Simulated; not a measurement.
An input:

```yaml
crystal:
  lattice:
    - [0.0, 1.9211411165, 1.9211411165]
    - [1.9211411165, 0.0, 1.9211411165]
    - [1.9211411165, 1.9211411165, 0.0]
  atoms:
    - { symbol: Pd, position: [0.0, 0.0, 0.0] }
hamiltonian:
  xc: lda
  pseudopotentials:
    kind: paw
    paw:
      Pd: "pseudopotentials/Pd.paw"
basis:
  ecutwfc: 420
  fft_grid_basis: typed
kpoints:
  mp_grid: { grid: [20, 20, 20], shift: [0, 0, 0] }
magnetization:
  spin_polarized: false
scf:
  occupations: { method: fermi_dirac, width: 0.1 }
  lower_state_search: "off"
output:
  stress: true
```

Output

```
Warning: the record states the generating functional pbe (its physics header spells it `PBE`), which answers neither for hamiltonian.xc's functional nor for the lda family's — results may be inconsistent (PPs are generated against a specific XC)
Engine: dft, aarch64-unknown-linux-gnu
Pseudopotentials: kind: paw
Pseudopotential: Pd, paw, valence charge 18, recommended cutoff 420 eV (normal) 
Functional definition: SPW92
  exchange = slater_x
  correlation = pw_c
Crystal: 1 atoms, lattice volume = 14.181 Å³
Basis set: ecut = 420 eV, 283 PW (Γ)
Bands: 13, of which v1, the nominal top of the filled ones, is band 9 counted from 1 (8 counted from 0)
Symmetry: 48 space group operations
Space group: Fm-3m (ITA 225), of the structure as read, at distance tolerance 2.4e-5 Å
k-points: 256 of 8000
Non-local potential: Pd, projectors of the file, l = 0: 2, l = 1: 2, l = 2: 2, l = 3: 1
PAW form: soft (Blöchl's): semilocal exchange-correlation on the pseudo side does not see the compensation charge
PAW frozen core: Pd, regenerated for the run's functional, and the local potential with it (the file was generated under x = pbe(κ = 0.804, μ = 0.2195149727645171), c = pbe(β = 0.06672455060314922))
PAW one-centre angular grid: Pd, 590 points (default); XC on 64 Gauss nodes
Initial density: superposition of atomic densities (neutral atoms: chi_scale 0, normalization atom), corrected by the library's trained network
Initial wavefunctions: pseudopotential atomic-orbital guess
Functional: x = slater, c = lda
SCF iter   1: F=—  HF=-6844.622492 eV  |F-HF|=—  |Δ(HF+E_count)|=         —  Δρ=1.21e-2  dr2=1.56e-2  ethr=1.77e-3  ⟨swp⟩=5.0  Hψ=19342  notcnv=0
SCF iter   2: F=—  HF=-6844.618323 eV  |F-HF|=—  |Δ(HF+E_count)|=   4.17e-3  Δρ=3.81e-3  dr2=9.77e-4  ethr=8.68e-5  ⟨swp⟩=1.0  Hψ=5381  notcnv=0
SCF iter   3: F=—  HF=-6844.618018 eV  |F-HF|=—  |Δ(HF+E_count)|=   3.05e-4  Δρ=9.62e-4  dr2=3.16e-5  ethr=5.43e-6  ⟨swp⟩=1.9  Hψ=4114  notcnv=0
SCF iter   4: F=—  HF=-6844.618021 eV  |F-HF|=—  |Δ(HF+E_count)|=   2.81e-6  Δρ=8.96e-5  dr2=7.08e-7  ethr=1.76e-7  ⟨swp⟩=2.1  Hψ=5061  notcnv=0
iter 5 did not close the SCF: its close was put off for the readings that it lacked (scf_convergence_deferred on its scf_iter line)
SCF iter   5: F=-6844.618022 eV  HF=-6844.618022 eV  |F-HF|=4.02e-9  |Δ(HF+E_count)|=   3.55e-7  Δρ=8.88e-6  dr2=3.94e-9  ethr=3.93e-9  ⟨swp⟩=2.2  Hψ=5290  notcnv=0
SCF iter   6: F=-6844.618022 eV  HF=-6844.618022 eV  |F-HF|=1.26e-10  |Δ(HF+E_count)|=   2.01e-9  Δρ=1.26e-6  dr2=1.58e-10  ethr=2.19e-11  ⟨swp⟩=2.0  Hψ=10036  notcnv=0
SCF 1 converged in 6 iterations: F = -6844.618022 eV  dr2 = 1.58e-10
SCF converged after 6 iterations
Free energy (F): -6844.618022 eV
Harris-Foulkes:  -6844.618022 eV  (|F-HF|=1.26e-10)
Internal energy: -6844.556377 eV  (E = F + TS)
E sigma→0 (E₀):  -6844.587199 eV
Entropy (-TS):   -0.061644 eV (-61.644 meV/atom)
Fermi energy:    20.554879 eV
--- Per-component energies (eV) ---
  E_band       = -125.626424
  E_kinetic    = 514.275983
  E_local      = -1696.699797  (includes V_loc(G=0)·N_el)
  E_nonlocal   = 222.751161
  E_hartree    = 688.863710
  E_xc         = -168.164540
  E_vxc        = -211.964948  (∫ρ·V_xc dr)
  E_paw        = -3622.683053  (= ΣΔE_a)
  E_vpaw       = -331.717096  (= ΣTr[D̂ρ^β])
  E_aug_tail   = 0.000193  (compensation charges beyond the density's cutoff)
  E_ewald      = -2783.580767
  E_core_change = 0.680734  (= ΣΔE_core)
  E_smearing   = -0.061644  (= −TS)
  E_closure    = 0.000000  (closes the sum)
  Σ components = -6844.618022   (vs F -6844.618022, Δ=0.00e0)
--- Stress (GPa, compression-positive) ---
       -0.185530       0.000000       0.000000
       -0.000000      -0.185530       0.000000
        0.000000       0.000000      -0.185530
  P = ⅓ Tr σ = -0.1855 GPa (-1.855 kbar)
```

Command:

```sh
dft run input.yaml --threads 2 --pin off --max-ram 5120MiB --backend cpu --events-out ev --progress --plain --runs-dir out
```

On 2 threads of Arm Neoverse V2 (shared host) this took about 1.2 s of wall time and 2.1 s of CPU time, with 0.3 GiB at the peak.
